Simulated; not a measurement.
Strain and the gap of ZnCdSe₂ (ordering on wurtzite)

An ordered 4-atom cell of ZnCdSe₂ on the wurtzite lattice (P3m1), relaxed with r2SCAN. Space group P3m1 (No. 156), trigonal; a = 4.154 Å, c = 6.882 Å in the conventional setting, 25.72 Å³ an atom. Around Zn lie 4 Se at 2.45–2.51 Å; around Cd lie 4 Se at 2.61–2.65 Å; around Se lie 1 Zn at 2.45 Å and 3 Cd at 2.61 Å; around Se lie 3 Zn at 2.51 Å and 1 Cd at 2.65 Å.

The axes x, y and z are those of this cell:
```
CELL_PARAMETERS angstrom
4.15434 0.00000 0.00000
-2.07717 3.59777 0.00000
0.00000 0.00000 6.88218
ATOMIC_POSITIONS crystal
Zn 0.33333 0.66667 0.99887
Cd 0.66667 0.33333 0.50586
Se 0.33333 0.66667 0.35492
Se 0.66667 0.33333 0.89034
```

Unstrained: With PBE the gap is 0.716 eV and direct, at Γ. With r2SCAN the gap is 1.237 eV and direct, at Γ. HSE06 gives a direct gap of 1.724 eV at Γ. Meshes: PBE 12×12×4, r2SCAN 12×12×4, HSE06 6×6×4. Strains are changes of length per length. After each strain the atoms were relaxed again with r2SCAN within the symmetry that the strain leaves, so tilts or polar shifts that break it weren't tested; points keep the names that they have in the unstrained zone. Simulation only: spin-unpolarised, and no claim that this is the phase found in nature.

Changes of the least gap in eV (an overlap counts as a negative gap):
```tsv
strain	volume change (%)	space group	PBE	r2SCAN	HSE06	energy rise, r2SCAN (meV/atom)
uniaxial -0.6 % along z	-0.6	P3m1	+0.031	+0.032	+0.035	0.3
```

Uniaxial -0.6 % along z, other directions held. HSE06: the gap goes from 1.724 to 1.759 eV (+0.035 eV); with r2SCAN the top three valence levels at Γ, grouped 2+1 from the top over 251 meV, become 2+1 over 227 meV. Stress change with r2SCAN, compression positive: xx +0.22, yy +0.22, zz +0.66 GPa.

Spin-orbit coupling is left out.

The meshes of the hybrids are coarse, so their gaps aren't converged to the digits shown.

The splittings at Γ are without spin-orbit coupling, which regroups them where it is of like size or larger.

Wall times with 4 atoms in the input: PBE single point, 6.7 s on 4 threads; PBE relaxation, 41 s on 2 threads; PBE band structure, 42 s on 2 threads; r2SCAN single point (2 runs), 16 to 73 s each on 2 to 4 threads; r2SCAN relaxation, 90 s on 2 threads; HSE06 single point (2 runs), 1.9 to 7.5 min each on 2 to 4 threads. They ran on Arm Neoverse N1 (where recorded). Launch command of the longest: `dft run input.yaml --threads 2 --pin off --max-ram 2211MiB --backend cpu --events-out ev --progress --plain --runs-dir out`. The times give a sense of scale, and aren't a controlled comparison. Some hosts were shared with other jobs. The program was a development build.
